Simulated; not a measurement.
This is a single-point calculation with the program on CdTe built on the wurtzite prototype; the level of theory is HSE06. The cell was relaxed with r2SCAN and then strained, so it isn't that functional's minimum.

```yaml
crystal:
  lattice:
    - [4.6341083886, 0.0, 0.0]
    - [-2.3170541943, 4.0132555884, 0.0]
    - [0.0, 0.0, 7.5963141369]
  atoms:
    - { symbol: Cd, position: [0.3333333333, 0.6666666667, 0.0002655695] }
    - { symbol: Cd, position: [0.6666666667, 0.3333333333, 0.5002655695] }
    - { symbol: Te, position: [0.3333333333, 0.6666666667, 0.3747344305] }
    - { symbol: Te, position: [0.6666666667, 0.3333333333, 0.8747344305] }
kpoints:
  mp_grid: { grid: [6, 6, 2] }
  band_path:
    path:
      - [0.0, 0.0, 0.0]
      - [0.5, 0.0, 0.0]
      - [0.3333333333, 0.3333333333, 0.0]
      - [0.0, 0.0, 0.5]
      - [0.5, 0.0, 0.5]
      - [0.3333333333, 0.3333333333, 0.5]
    npoints: 1
hamiltonian:
  xc: hse06
scf:
  occupations: { method: fixed }
  n_extra_bands: 5
output:
  forces: true
  stress: true
  eigenvalues: true
  write_density: true
  write_potential: true
  elf: true
  volumetric_format: npy
```

In the abridged output below, numbers in square brackets stand for lines, or ends of lines, that were taken out.
```
Functional definition: HSE06
Crystal: 4 atoms, lattice volume = 141.275 Å³
[1]
Bands: 41, of which v1, the nominal top of the filled ones, is band 36 counted from 1 (35 counted from 0)
Symmetry: 12 space group operations
Space group: P63mc (ITA 186)
k-points: 14 of 72
[warm-up without exact exchange]
SCF 1 stopped early in 3 iterations: F = -30470.647825 eV  dr2 = 4.65e-5
[exact exchange on]
Exchange kernel: α = 0.2500, screened, ω = 0.2079 Å⁻¹, Wigner–Seitz truncation, v(0) = 1040.9663 eV·Å³, q-mesh 6×6×2
SCF 2 stopped early in 6 iterations: F = -30487.266793 eV  dr2 = 3.00e-6
hybrid outer 1: dexx = +1.939e-2 eV, tail = 1.52e-4 eV
SCF 3 converged in 5 iterations: F = -30487.267065 eV  dr2 = 7.30e-10
hybrid outer 2: dexx = +8.659e-7 eV, tail = 5.16e-8 eV, Δε = 2.68e-3 eV, ΔF = 8.27e-4 eV/Å
Free energy (F): -30487.267065 eV
[2]
--- Per-component energies (eV) ---
  E_band       = -1789.690204
  E_kinetic    = 1371.335594
  E_local      = -11027.278782
  E_nonlocal   = -554.419160
  E_hartree    = 5553.019966
  E_xc         = -481.711909
  E_vxc        = -517.596619
  E_exx        = -266.871606
  E_paw        = -17364.161513
  E_vpaw       = -1634.031434
  E_ewald      = -7715.613881
  E_core_change = -1.565429
--- Stress (GPa, compression-positive) ---
        0.044217       0.000000       0.000000
        0.000000       0.044217       0.000000
        0.000000       0.000000      -0.004430
  P = ⅓ Tr σ = 0.0280 GPa (0.280 kbar)
--- Band table (eV; the first three rows and the last of 14) ---
[3]
```

The rows of the band table are 0: (0, 0, 0) = Γ, 1: (0, 0, -1/2) = A, 2: (0, 1/6, 0), 13: (1/3, 1/3, -1/2) = H.

**Question.** Fill in the blanks. They hold the Fermi energy and the band table, cutoff and plane waves at Γ.

**Answer.**
```
[1]
Basis set: ecut = 420 eV, 2779 PW (Γ)
[2]
Fermi energy:    6.483136 eV
[3]
  k-point 0: bands = […, 1.9445, 5.6808, 5.6808, 6.4126, 6.4831, 6.4831, 8.0307, 8.9044, 11.8903, 11.8903, …]
  k-point 1: bands = […, 3.7080, 3.7080, 6.0559, 6.0559, 6.0559, 6.0559, 9.2952, 9.2952, 12.3440, 12.3440, …]
  k-point 2: bands = […, 2.0832, 4.6123, 5.0963, 5.3558, 6.1917, 6.2750, 9.1521, 9.8106, 11.5062, 12.2588, …]
  k-point 13: bands = […, 2.1103, 2.1103, 3.9818, 3.9818, 5.3105, 5.3105, 10.1933, 10.1933, 12.3001, 12.3001, …]
```
The trailing digits, and the zero of the energies, depend on the potentials and thresholds.

HSE06 gives a direct gap of 1.55 eV at Γ. The mean stress, 0.0 GPa, is small, and the program warns that its thresholds are loose for a hybrid's stress.

**Question.** What wall time did it need on 1 × NVIDIA H100 80GB HBM3 with 2 threads of AMD EPYC 7R13 Processor (Zen 3), on a shared host, and how much host memory at the peak?

**Answer.** About 47 s, with a peak of 2.9 GiB.

Values at 0 K without nuclear motion; spin polarisation is off, and the phase may be a hypothetical one.

Spin-orbit coupling is left out, which matters wherever the heavy atoms make up the band edges.

The meshes of the hybrids are coarse, so their gaps aren't converged to the digits shown.
